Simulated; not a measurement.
An input (plane waves, PAW) for LuAg (CsCl-type structure) that has something wrong with it:

```yaml
crystal:
  lattice:
    - [6.74145879, 0.0, 0.0]
    - [0.0, 6.74145879, 0.0]
    - [0.0, 0.0, 6.74145879]
  atoms:
    - { symbol: Lu, position: [0.0, 0.0, 0.0] }
    - { symbol: Ag, position: [0.5, 0.5, 0.5] }
basis:
  ecutwfc: 420
  ecutrho_ratio: 4
kpoints:
  mp_grid: { grid: [10, 10, 10] }
hamiltonian:
  xc: pbe
scf:
  occupations: { method: gaussian, width: 0.05 }
  max_iter: 100
output:
  forces: true
  stress: true
```

Launched as:
```sh
dft run input.yaml --threads 2 --pin off --max-ram 2662MiB --backend cpu --events-out ev --progress --plain --runs-dir out
```

Problem. What is wrong with it?

Solution. A lattice typed in bohr. Against the sound input: crystal.lattice: [[6.74145879, 0.0, 0.0], [0.0, 6.74145879, 0.0], [0.0, 0.0, 6.74145879]] (the cap on iterations is only a precaution).

What the program printed:

SCF trace (energy estimate counted from the last row):
```
iteration   ΔE (eV)  density residual (eV)
        1    -1.410                 3.57e0
        2    -0.376                 1.42e0
        3    -0.813                 9.68e0
        4    -0.177                8.97e-1
        5    -0.166                 3.55e0
        6    -0.378                 1.40e0
        7    -0.065                4.16e-1
        8    -0.080                4.78e-1
        9    -0.009                7.84e-2
       10  -3.7e-03                5.24e-2
       11  -3.1e-04                3.42e-3
        …         …                      …
       14  -1.0e-04                8.16e-4
       15  -4.0e-05                6.08e-5
       16     0.000                5.77e-7
       17     0.000                2.70e-8
```

```
SCF 1 converged in 17 iterations: F = -22317.130378 eV  dr2 = 2.70e-8
SCF converged after 17 iterations
Free energy (F): -22317.130378 eV
E sigma→0 (E₀):  -22317.129976 eV
Entropy (-TS):   -0.000805 eV (-0.403 meV/atom)
Fermi energy:    -0.383086 eV
--- Forces (eV/Å), atoms counted from 1 ---
  atom   1  Lu     0.00000000     0.00000000     0.00000000
  atom   2  Ag     0.00000000     0.00000000     0.00000000
--- Stress (GPa, compression-positive) ---
       -0.711679       0.000000       0.000000
        0.000000      -0.711679       0.000000
        0.000000       0.000000      -0.711679
  P = ⅓ Tr σ = -0.7117 GPa (-7.117 kbar)
```

The run converged all the same, so nothing but a comparison shows the fault. Its energy lies 3250 meV/atom from the sound one. Run time: 18 s on 2 threads of Arm Neoverse V1, on a shared host, peak memory 0.73 GiB. The run before the change (PBE, 420 eV, 10×10×10 mesh) gave:

| run | P (GPa) | gap on the mesh (eV) | cell moment (μB) | largest force component (eV/Å) |
| --- | --- | --- | --- | --- |
| sound | 0.0 | metal | – | 0.000 |
| spoiled | -0.7 | 0 (bands touch) | – | 0.000 |

This is a trial structure made by placing the elements on a prototype's sites, so it needn't be the stable form.
